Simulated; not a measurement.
Ti3SnO8 (tetragonal HfO2 sites, Pmm2): zone-centre phonons and dielectric response

Perturbation theory with PBEsol on the PBEsol cell, ground state and force constants on a 6×4×4 mesh. Simulation only: spin-unpolarised, and no claim that this is the phase found in nature.

It is orthorhombic, Pmm2 (No. 25); a = 3.099 Å, b = 7.472 Å, c = 5.732 Å in the conventional setting, 11.06 Å³ an atom. Around Ti lie 6 O at 1.82–2.22 Å; around Ti lie 6 O at 1.83–2.25 Å; around O lie 4 Ti at 1.95–2.25 Å; around O lie 3 Ti at 1.93–2.22 Å and 1 Sn at 2.06 Å; around O lie 2 Ti at 1.82 Å; around O lie 2 Ti at 1.83 Å; around Sn lie 6 O at 1.97–2.24 Å; around O lie 2 Ti at 2.02 Å and 2 Sn at 2.24 Å (further sites aren't listed).

```yaml
crystal:
  lattice:
    - [3.09914, 0.00000, 0.00000]
    - [0.00000, 7.47212, 0.00000]
    - [0.00000, 0.00000, 5.73186]
  atoms:
    - { symbol: Ti, position: [0.50000, 0.24775, 0.45280] }
    - { symbol: Ti, position: [0.00000, 0.00000, 0.06371] }
    - { symbol: O, position: [0.50000, 0.00000, 0.34725] }
    - { symbol: O, position: [0.00000, 0.24344, 0.17506] }
    - { symbol: O, position: [0.00000, 0.24164, 0.61960] }
    - { symbol: O, position: [0.50000, 0.00000, 0.89527] }
    - { symbol: Ti, position: [0.50000, 0.75225, 0.45280] }
    - { symbol: Sn, position: [0.00000, 0.50000, 0.04228] }
    - { symbol: O, position: [0.50000, 0.50000, 0.32523] }
    - { symbol: O, position: [0.00000, 0.75656, 0.17506] }
    - { symbol: O, position: [0.00000, 0.75836, 0.61960] }
    - { symbol: O, position: [0.50000, 0.50000, 0.83134] }
```

Optical modes without the longitudinal term:
```csv
ω (cm⁻¹),degeneracy,"IR intensity, summed over the level ((D/Å)²/amu)"
89,1,0.10
117,1,0.62
126,1,0.00
126,1,8.75
138,1,0.00
166,1,8.73
176,1,7.57
189,1,78.42
219,1,0.06
228,1,0.00
259,1,0.01
271,1,0.00
308,1,0.94
318,1,1.79
342,1,0.05
362,1,6.62
366,1,0.56
393,1,43.62
397,1,5.51
418,1,2.02
451,1,52.80
478,1,38.11
486,1,156.17
511,1,0.00
519,1,13.79
566,1,1.12
595,1,6.36
612,1,0.48
640,1,3.37
668,1,0.22
679,1,3.39
696,1,6.69
728,1,0.09
```

The zone-centre optical frequencies run from 89 to 728 cm⁻¹, none imaginary (the rest of the zone wasn't tested). With the long-range field the highest mode reaches 860 cm⁻¹. Of the real levels 28 are infrared active, the strongest at 486 cm⁻¹.

The clamped-ion dielectric constant comes out as 7.48, 5.74 and 4.62 along x, y and z. With the ions relaxed, ε⁰ is 55.4, 33.6 and 8.4 along x, y and z. Born charges, averaged over directions: Ti +5.14 to +5.48, O -2.80 to -2.01, Sn +4.28 e. The program notes that the ground state's band table doesn't vouch for all the bands that the response reads.

For comparison, on the r2SCAN cell the mean ε∞ is 5.38 with r2SCAN (ground state on 6×4×4; least gap 3.13 eV in its run on 8×4×4 and the special points).

Spin-orbit coupling is left out, which matters wherever the heavy atoms make up the band edges.

Run times: 7 timed runs behind this took 6.2 s to 2.8 min of wall time each (median 60 s), on one NVIDIA H100 GPU, with 2 threads of AMD EPYC 7R13 (Zen 3). For example: r2SCAN single point (12 atoms), 6.2 s; PBE band structure (12 atoms), 17 s; r2SCAN relaxation (12 atoms), 31 s; PBEsol relaxation (12 atoms), 60 s; PBEsol phonon run, 62 s; PBE relaxation (12 atoms), 2.8 min. Each time covers all that its run computed. The hosts were shared, so the times are rough. The program was a development build.
